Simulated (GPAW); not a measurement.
# CrF2 (P-3m1) in GPAW: single point with PBEsol

Aim: the single point of CrF2 with PBEsol.

All numbers are computed with GPAW 26.7.0; they aren't measurements. Logs are shortened: lines on timing, memory, paths and dates and some standing lists are left out, and cuts for length are marked. The log counts tension as positive stress, the text compression.

## 1. The structure

Symmetry: P-3m1, No. 164, trigonal system. The conventional cell has a = 3.036 Å, b = 3.036 Å, c = 4.898 Å, α = 90.00°, β = 90.00°, γ = 120.00°. Around Cr (site symmetry -3m) lie 6 F at 2.14 Å. F (site symmetry 3m) is surrounded by 3 Cr at 2.14 Å.

Measurements of this composition are mostly on another form, of space group No. 14.

## 2. Single point, PBEsol, collinear spin, ferromagnetic start

File run.py:

```python
from ase.dft.bandgap import bandgap
from ase.io import read, write
from ase.units import GPa
from gpaw import GPAW, PW, setup_paths

setup_paths.insert(0, '.')

atoms = read('CrF2.xyz')
atoms.set_initial_magnetic_moments([3.0, 3.0, 0.0, 0.0, 0.0, 0.0])

calc = GPAW(mode=PW(800),
            xc='PBEsol',
            kpts={'size': (8, 8, 2), 'gamma': True},
            occupations={'name': 'fermi-dirac', 'width': 0.05},
            nbands=38,
            convergence={'density': 1e-05, 'energy': 1e-05},
            maxiter=150,
            txt='gpaw.txt')
atoms.calc = calc
energy = atoms.get_potential_energy()
forces = atoms.get_forces()
stress = atoms.get_stress()
calc.write('gs.gpw')
write('result.traj', atoms)
print(f'Energy: {energy:.6f} eV')
print('Forces (eV/A):')
print(forces.round(4))
print('Stress (GPa):', (stress / GPa).round(3))
print('Moments:', calc.get_magnetic_moments().round(3))
print('Fermi level:', round(calc.get_fermi_level(), 4), 'eV')
print(f'Gap: {bandgap(calc)[0]:.4f} eV, direct: {bandgap(calc, direct=True)[0]:.4f} eV')
```

File CrF2.xyz:

```xyz
6
Lattice="3.0364826424 0.0000000000 0.0000000000 -1.5182413212 2.6296711065 0.0000000000 0.0000000000 0.0000000000 9.7969534200" Properties=species:S:1:pos:R:3 pbc="T T T"
Cr     0.0000000000      0.0000000000      0.0000000000
Cr     0.0000000000      0.0000000000      4.8984767100
F     -0.0000000002      1.7531140711      1.2344161309
F     -0.0000000002      1.7531140711      6.1328928409
F      1.5182413214      0.8765570354      3.6640605791
F      1.5182413214      0.8765570354      8.5625372891
```

Potentials or basis: PAW data sets generated in the run's folder for this functional, pw.

On the command line:

```sh
$ gpaw-setup -f PBEsol Cr F
$ OMP_NUM_THREADS=1 python run.py
```

gpaw.txt:

```text
__  _  _
 | _ |_)|_||  |
 |__||  | ||/\| - 26.7.0

Input parameters:
  mode=PW(ecut=800.0),
  convergence={'density': 1e-05, 'energy': 1e-05},
  kpts=MonkhorstPack(size=(8, 8, 2), gamma=True),
  maxiter=150,
  nbands=38,
  occupations=Occupations(name='fermi-dirac', width=0.05),
  xc=XC(name='PBEsol')

Diagonalizing LCAO Hamiltonian
Converting LCAO to pw mode

            F

         F

       Cr
            F

         F

       Cr

Atoms  # Å, Bohr magnetons
|   | symbol |         x |        y |        z |    initial magnetic moments |
|---|--------|-----------|----------|----------|-----------------------------|
| 0 |     Cr |  0.000000 | 0.000000 | 0.000000 | ( 0.0000,  0.0000,  3.0000) |
| 1 |     Cr |  0.000000 | 0.000000 | 4.898477 | ( 0.0000,  0.0000,  3.0000) |
| 2 |      F | -0.000000 | 1.753114 | 1.234416 | ( 0.0000,  0.0000,  0.0000) |
| 3 |      F | -0.000000 | 1.753114 | 6.132893 | ( 0.0000,  0.0000,  0.0000) |
| 4 |      F |  1.518241 | 0.876557 | 3.664061 | ( 0.0000,  0.0000,  0.0000) |
| 5 |      F |  1.518241 | 0.876557 | 8.562537 | ( 0.0000,  0.0000,  0.0000) |

Unit cell  # Å
| periodic |         x |        y |        z |  lengths |     angles |
|----------|-----------|----------|----------|----------|------------|
|      yes |  3.036483 | 0.000000 | 0.000000 | 3.036483 |  90.000000 |
|      yes | -1.518241 | 2.629671 | 0.000000 | 3.036483 |  90.000000 |
|      yes |  0.000000 | 0.000000 | 9.796953 | 9.796953 | 120.000000 |

Number of symmetries: 12
Symmetry operations  # r_c * U_cc + t_c -> r_c
|    | kind |            matrix            |
|----|------|------------------------------|
|  0 |  σ   |  1, 1, 0,  0,-1, 0,  0, 0, 1 |
|  1 |  S6  |  1, 1, 0, -1, 0, 0,  0, 0,-1 |
|  2 |  E   |  1, 0, 0,  0, 1, 0,  0, 0, 1 |
|  3 |  C2  |  1, 0, 0, -1,-1, 0,  0, 0,-1 |
|  4 |  C2  |  0, 1, 0,  1, 0, 0,  0, 0,-1 |
|  5 |  C3  |  0, 1, 0, -1,-1, 0,  0, 0, 1 |
|  6 |  S6  |  0,-1, 0,  1, 1, 0,  0, 0,-1 |
|  7 |  σ   |  0,-1, 0, -1, 0, 0,  0, 0, 1 |
|  8 |  σ   | -1, 0, 0,  1, 1, 0,  0, 0, 1 |
|  9 |  i   | -1, 0, 0,  0,-1, 0,  0, 0,-1 |
| 10 |  C3  | -1,-1, 0,  1, 0, 0,  0, 0, 1 |
| 11 |  C2  | -1,-1, 0,  0, 1, 0,  0, 0,-1 |

BZ-sampling:
  Number of BZ points: 128
  Number of IBZ points: 20

  Monkhorst-Pack size: [8, 8, 2]
  Monkhorst-Pack shift: [0.0625, 0.0625, 0.25]

K-points  # in reciprocal-cell coordinates
|     |                                coordinates |     weight |
|-----|--------------------------------------------|------------|
|   0 | (  0.00000000,   0.00000000,   0.00000000) | 0.00781250 |
|   1 | (  0.00000000,   0.00000000,   0.50000000) | 0.00781250 |
|   2 | (  0.12500000,   0.00000000,   0.00000000) | 0.04687500 |
|   3 | (  0.12500000,   0.00000000,   0.50000000) | 0.04687500 |
|   4 | (  0.25000000,  -0.12500000,   0.00000000) | 0.04687500 |
|   5 | (  0.25000000,  -0.12500000,   0.50000000) | 0.04687500 |
|   6 | (  0.25000000,   0.00000000,   0.00000000) | 0.04687500 |
|   7 | (  0.25000000,   0.00000000,   0.50000000) | 0.04687500 |
|   8 | (  0.37500000,  -0.12500000,   0.00000000) | 0.09375000 |
|   9 | (  0.37500000,  -0.12500000,   0.50000000) | 0.09375000 |
| ... |                                            |            |
|  19 | (  0.50000000,   0.50000000,   0.50000000) | 0.02343750 |

Plane wave coefficients: 4035
Cutoff: 800.0 eV

Spin-components: 2 (collinear spins)
Bands:           38
Projectors:      32
Spin-degeneracy: 1
Datatype:        complex128

Parallelization:
  kpt:    1
  domain: 1
  band:   1

Density:
  Valence electrons: 40.0
  Components: 2
  Grid points: [20 20 64]
  Charge: 0.0  # |e|

Potential:
  Grid points: [20 20 64]

species:
  Cr:
    name:    Chromium
    Z:       24.0
    valence: 6
    core:    18
    charge:  0.0  # [|e|]
    compensation charges:
      type: gauss
      rc: 0.35  # [Å]
      lmax: 2
    cutoffs:
      filter: 2.14  # [Å]
      core: 3.04  # [Å]
    projectors
    | kind |    occ | energy [eV] | rcut [Å] |
    |------|--------|-------------|----------|
    |   4s |  1.000 |      -4.015 |    1.164 |
    |   4p |  0.000 |      -0.955 |    1.217 |
    |   3d |  5.000 |      -2.928 |    1.111 |
    |    s |        |      23.196 |    1.164 |
    |    p |        |      26.257 |    1.217 |
    |    d |        |      24.283 |    1.111 |

    Using partial waves for Cr as LCAO basis

  F:
    name:    Fluorine
    Z:       9.0
    valence: 7
    core:    2
    charge:  0.0  # [|e|]
    compensation charges:
      type: gauss
      rc: 0.20  # [Å]
      lmax: 2
    cutoffs:
      filter: 1.14  # [Å]
      core: 0.74  # [Å]
    projectors
    | kind |    occ | energy [eV] | rcut [Å] |
    |------|--------|-------------|----------|
    |   2s |  2.000 |     -29.719 |    0.635 |
    |   2p |  5.000 |     -11.050 |    0.635 |
    |    s |        |      -2.507 |    0.635 |
    |    p |        |      16.162 |    0.635 |
    |    d |        |       0.000 |    0.635 |

    Using partial waves for F as LCAO basis

Reference energy: -67930.300802  # eV

eigensolver:
  PPCG
  Converge bands: occupied
  niter=2

density mixing:
  MSR1-Mixer
  Pratt-step length: 0.05
  Maximum mixing coefficient: 0.75
  Old densities: 10
  SVD Regularization: 0.005
  Good broyden scale: 1.0
  Trust region scale: 1.0
  Backstep threshold: 4.0
  History deletion threshold: 6.0
  Fourier metric: weight=20.0, sigma=0.015

occupation numbers:
  Fermi-Dirac:
    width: 0.0500  # eV

poisson solver:
  ecut: 6400.0  # eV

xc functional:
  name: PBEsol with 2 nearest neighbor stencil

convergence criteria:
- Maximum integral of absolute [dens]ity change: 1e-05 electrons / valence electron
- Maximum [total energy] change in last 3 cyles: 1e-05 eV / valence electron
- Maximum integral of absolute [eigenst]ate change: 4e-08 eV^2 / valence electron
maximum number of iterations: 150

SCF iterations
|iter     | |      energy | eigst |  dens |  magmom |
|---------|-|-------------|-------|-------|---------|
|iter:   1| |  -38.472486 | +0.23 |       |  +5.9676|
|iter:   2| |  -38.498132 | -1.52 | -0.77 |  +6.0552|
|iter:   3| | -143.308989 | +0.16 | -0.79 |  +7.7853|
|iter:   4| | -194.915804 | +1.55 | -0.22 |  +6.3331|
|iter:   5| |  -40.388099 | +0.95 | -0.14 |  +6.1373|
|iter:   6| |  -39.881078 | -0.25 | -0.86 |  +6.2200|
|iter:   7| |  -39.407222 | -1.60 | -0.77 |  +6.2784|
|iter:   8| |  -39.675640 | -1.79 | -0.84 |  +6.5278|
|iter:   9| |  -39.705243 | -1.31 | -0.82 |  +6.9758|
|iter:  10| |  -38.678361 | -2.65 | -0.91 |  +7.0679|
|iter:  11| |  -39.194926 | -2.78 | -1.24 |  +7.1779|
|iter:  12| |  -39.279410 | -3.39 | -0.94 |  +7.3196|
|iter:  13| |  -40.364123 | -1.97 | -0.94 |  +7.6620|
|iter:  14| |  -38.940444 | -1.99 | -0.93 |  +7.9542|
|iter:  15| |  -38.870943 | -2.65 | -1.21 |  +7.9308|
|iter:  16| |  -38.835525 | -2.92 | -1.36 |  +8.0371|
|iter:  17| |  -38.828871 | -4.06 | -1.64 |  +8.0273|
|iter:  18| |  -38.825975 | -4.07 | -1.79 |  +7.9961|
|iter:  19| |  -38.827143 | -4.90 | -1.90 |  +8.0150|
|iter:  20| |  -38.823328 | -4.56 | -1.84 |  +8.0052|
|iter:  21| |  -38.823365 | -5.47 | -2.34 |  +8.0057|
|iter:  22| |  -38.822978c| -5.79 | -2.35 |  +8.0026|
|iter:  23| |  -38.822974c| -6.95 | -3.11 |  +8.0013|
|iter:  24| |  -38.822980c| -6.66 | -3.41 |  +8.0001|
|iter:  25| |  -38.822982c| -7.18 | -3.45 |  +8.0002|
|iter:  26| |  -38.822984c| -7.92c| -4.10 |  +8.0002|
|iter:  27| |  -38.822985c| -8.04c| -3.93 |  +8.0000|
|iter:  28| |  -38.822985c| -8.15c| -4.74 |  +8.0000|
|iter:  29| |  -38.822985c| -8.56c| -4.80 |  +8.0000|
|iter:  30| |  -38.822985c| -8.88c| -5.20c|  +8.0000|

Converged in 30 steps
Energy contributions relative to reference atoms: (reference = -67930.300802)

Energy contributions:
  Kinetic:          26.226454
  Coulomb:         -31.733401
  Zero:              0.524259
  External:          0.000000
  Xc:              -33.797833
  Entropy:          -0.084928
  Spinorbit:         0.000000
  ----------------------------
  Free energy:     -38.865449
  Extrapolated:    -38.822985

dipole moment: (-7.227007, -12.517544, -23.317271)  # |e|*Ang

Total magnetic moment: (0.000000, 0.000000, 7.999993)

Local magnetic moments
|        x |        y |        z |
|----------|----------|----------|
| 0.000000 | 0.000000 | 3.479746 |  # Cr   0
| 0.000000 | 0.000000 | 3.479752 |  # Cr   1
| 0.000000 | 0.000000 | 0.043994 |  # F    2
| 0.000000 | 0.000000 | 0.043983 |  # F    3
| 0.000000 | 0.000000 | 0.043983 |  # F    4
| 0.000000 | 0.000000 | 0.043994 |  # F    5

Fermi level: 4.466
Eigenvalues  # (at kpt = [0.000, 0.000, 0.000])
| band index |      eig [eV] | occ [0-1] |      eig [eV] | occ [0-1] |
|------------|---------------|-----------|---------------|-----------|
|          0 |       -20.654 |     1.000 |       -20.514 |     1.000 |
|        ... |               |           |               |           |
|         13 |        -1.035 |     1.000 |        -0.934 |     1.000 |
|         14 |        -1.035 |     1.000 |        -0.934 |     1.000 |
|         15 |        -0.927 |     1.000 |        -0.785 |     1.000 |
|         16 |         2.691 |     1.000 |         5.810 |     0.000 |
|         17 |         2.691 |     1.000 |         6.112 |     0.000 |
|         18 |         2.697 |     1.000 |         6.291 |     0.000 |
[... 8 lines left out ...]
|         27 |         6.456 |     0.000 |         7.794 |     0.000 |
|         28 |         8.826 |     0.000 |         9.438 |     0.000 |
|        ... |               |           |               |           |
|         37 |        16.505 |     0.000 |        17.769 |     0.000 |

No gap
No difference between direct/indirect transitions

Forces  # eV/Ang
|        x |        y |        z |
|----------|----------|----------|
|  0.00000 | -0.00000 |  0.00000 |  # Cr   0
|  0.00000 |  0.00000 |  0.00000 |  # Cr   1
| -0.00000 | -0.00000 | -1.23811 |  # F    2
| -0.00000 |  0.00000 | -1.23819 |  # F    3
|  0.00000 |  0.00000 |  1.23819 |  # F    4
|  0.00000 |  0.00000 |  1.23811 |  # F    5

Stress tensor  # eV/Ang^3
|         x |         y |        z |
|-----------|-----------|----------|
| -0.002422 |  0.000000 | 0.000000 |
|  0.000000 | -0.002422 | 0.000000 |
|  0.000000 |  0.000000 | 0.082144 |

# Writing to gs.gpw (mode='')
```

It took 3.7 min on 1 thread of Arm Neoverse V2, shared host; peak memory 0.31 GiB.

Results:

```yaml
Free_energy: -38.8654 eV
Pressure: -4.1 GPa
Largest_force: 1.238 eV/Å
Band_gap_on_the_k_mesh: none (metal or under the smearing width)
Net_moment: 8.00 μB per cell
Site_moments: Cr +3.48; F +0.04 μB
```

Forces in eV/Å, atoms in the order of the input:
```
Cr   0.000  0.000  0.000
Cr   0.000  0.000  0.000
F    0.000  0.000 -1.238
F    0.000  0.000 -1.238
F    0.000  0.000  1.238
F    0.000  0.000  1.238
```

Levels at points of the mesh, in eV from the Fermi level:
Spin up:
```tsv
k point	band 21	band 22	band 23	band 24	band 25	band 26	band 27	band 28
(0.00, 0.00, 0.00)	-1.63	-1.58	-0.09	-0.09	-0.05	-0.05	0.71	1.99
(0.00, 0.00, 0.50)	-1.60	-1.60	-0.07	-0.07	-0.07	-0.07	1.26	1.26
(0.50, 0.50, 0.00)	-0.95	-0.94	-0.04	-0.01	0.17	0.20	5.26	5.43
(0.50, 0.50, 0.50)	-0.94	-0.94	-0.02	-0.02	0.18	0.18	5.34	5.34
```
Spin down:
| k point | band 13 | band 14 | band 15 | band 16 | band 17 | band 18 | band 19 | band 20 |
| --- | --- | --- | --- | --- | --- | --- | --- | --- |
| (0.00, 0.00, 0.00) | -5.47 | -5.40 | -5.40 | -5.25 | 1.34 | 1.65 | 1.83 | 1.83 |
| (0.00, 0.00, 0.50) | -5.44 | -5.44 | -5.44 | -5.44 | 1.55 | 1.55 | 1.83 | 1.83 |
| (0.50, 0.50, 0.00) | -6.12 | -5.99 | -5.83 | -5.74 | 0.79 | 0.84 | 2.73 | 2.73 |
| (0.50, 0.50, 0.50) | -5.91 | -5.91 | -5.89 | -5.89 | 0.81 | 0.81 | 2.74 | 2.74 |

Caveat: semilocal functionals often make such compounds metallic where correlation or magnetic order opens a gap, which also shifts bond lengths; only a ferromagnetic start was run, and an antiferromagnetic order may lie lower in energy; forces of over 1 eV/Å show positions far from the minimum, so gaps and moduli don't describe the material at rest.
